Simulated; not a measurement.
# Energy ranking of YBe structures

Method: DFT PBE, scalar-relativistic, plane waves, PAW. Settings: cutoff 420 eV, Γ-centred meshes spaced at most about 0.3 Å⁻¹, and about 0.25 Å⁻¹ or finer for metals (2π included), Gaussian smearing. No spin polarisation.

The zero of energy is the elements' standard structures at the same level; no fitted shifts are applied.

Temperature and zero-point effects are left out. Only the structures computed here compete, so a lower one can exist. The k mesh leaves some 4 meV/atom of noise in the energy of each metallic cell.

Invented guesses were relaxed alike, and ends that match in structure were merged. ΔE counts from the first row. Coordination counts all near atoms (those within 1.25 times the shortest distance at each site; a plus sign parts nearer from farther groups). The ends were matched against large subsets of the Crystallography Open Database and the Materials Project, so a missing match doesn't prove that a structure is unreported.

| # | reached from | type and space group | atoms | Å³/atom | coordination | ΔE (meV/atom) | gap on mesh (eV) | in databases |
| --- | --- | --- | --- | --- | --- | --- | --- | --- |
| 1 | a relaxed cell, shaken at random and relaxed again | Cmmm (No. 65) | 4 | 19.8 | Y 13, Be 9+2 | 0 | 0.00 | no match |
| 2 | caesium chloride type (Pm-3m) | caesium chloride, Pm-3m (No. 221) | 2 | 20.0 | Y 8+6, Be 8+6 | 2 | 0.00 | no match |
| 3 | ordered superstructure of bcc, changed on relaxing | P4/nmm (No. 129) | 4 | 19.7 | Y 9+4, Be 4+1 | 206 | 0.00 | no match |
| 4 | rock salt type (Fm-3m) | rock salt, Fm-3m (No. 225) | 2 | 23.0 | Y 6, Be 6 | 372 | 0.00 | no match |

The first two are tied within the noise. The first: Space group Cmmm (No. 65), orthorhombic, a = 6.625 Å, b = 6.997 Å, c = 3.425 Å. Y is surrounded by 4 Be at 2.87 Å, 4 Be at 3.07 Å, 5 Y at 3.30–3.42 Å and 1 Y at 3.69 Å; around Be lie 1 Be at 2.75 Å, 4 Y at 2.87 Å and 4 Y at 3.07 Å. Its energy over the elements is +0.09 eV/atom. A positive value: parting into the elements would lower its energy. An observed structure of this formula, if there is one, may be missing.

```cif
data_structure
_symmetry_space_group_name_H-M 'P 1'
_symmetry_Int_Tables_number 1
_cell_length_a 4.8180
_cell_length_b 4.8180
_cell_length_c 3.4250
_cell_angle_alpha 90.000
_cell_angle_beta 90.000
_cell_angle_gamma 93.131
_cell_volume 79.39
loop_
_atom_site_label
_atom_site_type_symbol
_atom_site_fract_x
_atom_site_fract_y
_atom_site_fract_z
_atom_site_occupancy
Y1 Y 0.76391 0.23609 0.00000 1
Y2 Y 0.23609 0.76391 0.00000 1
Be1 Be 0.29228 0.29228 0.50000 1
Be2 Be 0.70772 0.70772 0.50000 1
```

The second: Space group Pm-3m (No. 221), cubic, a = 3.419 Å. Around Y lie 8 Be at 2.96 Å and 6 Y at 3.42 Å; Be has 8 Y at 2.96 Å and 6 Be at 3.42 Å. Counting all near atoms, the first has Y 13, Be 9+2 and the second has Y 8+6, Be 8+6. Cells relaxed within their symmetry can be saddle points.
